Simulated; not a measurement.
An input (plane waves, PAW) for PbS (rocksalt structure) that has something wrong with it:

```yaml
crystal:
  lattice:
    - [0.0, 3.0045317637, 3.0045317637]
    - [3.0045317637, 0.0, 3.0045317637]
    - [3.0045317637, 3.0045317637, 0.0]
  atoms:
    - { symbol: Pb, position: [0.5, 0.5, 0.5], spin: 2.0 }
    - { symbol: S, position: [0.0, 0.0, 0.0] }
basis:
  ecutwfc: 420
  ecutrho_ratio: 4
kpoints:
  mp_grid: { grid: [10, 10, 10] }
hamiltonian:
  xc: pbe
scf:
  occupations: { method: gaussian, width: 0.05 }
  max_iter: 75
output:
  forces: true
  stress: true
```

Launched as:
```sh
dft run input.yaml --threads 2 --pin off --max-ram 2662MiB --backend cpu --events-out ev --progress --plain --runs-dir out
```

What is wrong with it?

A moment without spin polarisation. Against the sound input: crystal.atoms[0].spin: 2.0 (the cap on iterations is only a precaution).

What the program printed:

```
Error: inconsistent input (magnetization.spin_polarized): false but per-atom `spin:`, `per_species`, `initial_magnetization`, `magnetic_field`, or `spin_locking` is set
```

The input was refused before any iteration. It ran for 0.02 s on 2 threads of Arm Neoverse V2, on a shared host, peak memory 0.03 GiB. The run before the change (PBE, 420 eV, 10×10×10 mesh) gave:

| run | P (GPa) | gap on the mesh (eV) | cell moment (μB) | largest force component (eV/Å) |
| --- | --- | --- | --- | --- |
| sound | 0.0 | 0.49 | – | 0.000 |

The start was a prototype's sites filled with these elements; the Crystallography Open Database holds the compound in this structure.
